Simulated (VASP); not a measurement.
The system is Cu2O.

```
Cu O
1.0
     0.00000    2.51141    2.51141
     2.51141    0.00000    2.51141
     2.51141    2.51141    0.00000
Cu O
2 1
Direct
  0.25000 0.25000 0.25000
  0.75000 0.75000 0.75000
  0.00000 0.00000 0.00000
```

The cell was built by a generator and needn't be a form met in nature.

| Property | Result |
| --- | --- |
| Program | VASP 6.6.1 |
| Task | relaxation of cell and atoms |
| Functional | PBE |
| Potentials or basis | VASP PAW PBE potentials, release 64 (Cu, O) |
| Cutoff | 600 eV |
| k mesh | 9 × 9 × 9 |
| Occupations | gaussian, width 0.05 eV |
| Spin | no spin polarisation |

At the start: pressure 12.8 GPa; volume 10.56 Å³/atom.

Question: Where does the relaxation end?

Answer: Over 3 steps the energy falls by 35.2 meV/atom and the volume is 11.52 Å³/atom (+9.1 %); space group Fm-3m (No. 225, to 0.05 Å).

Step by step:
| step | energy change (eV) | largest force (eV/Å) | pressure (GPa) | volume (Å³) |
| --- | --- | --- | --- | --- |
| 1 | 0.0000 | 0.0000 | 12.78 | 31.68 |
| 2 | -0.0928 | 0.0000 | -3.53 | 35.70 |
| 3 | -0.1056 | 0.0000 | 0.00 | 34.56 |

Final structure:
```xyz
3
Lattice="0.0000 2.5852 2.5852 2.5852 0.0000 2.5852 2.5852 2.5852 0.0000" Properties=species:S:1:pos:R:3 pbc="T T T"
Cu    1.2926    1.2926    1.2926
Cu    3.8778    3.8778    3.8778
O     0.0000    0.0000    0.0000
```

Caveat: the run has no spin polarisation.

Timing: the PBE cell relaxation behind this (3 atoms in its input) needed 46 s on one MPI rank of Intel Xeon Platinum 8488C (Sapphire Rapids). Launch command: `mpirun -np 1 vasp_std > vasp.out`. The host was shared with other jobs.
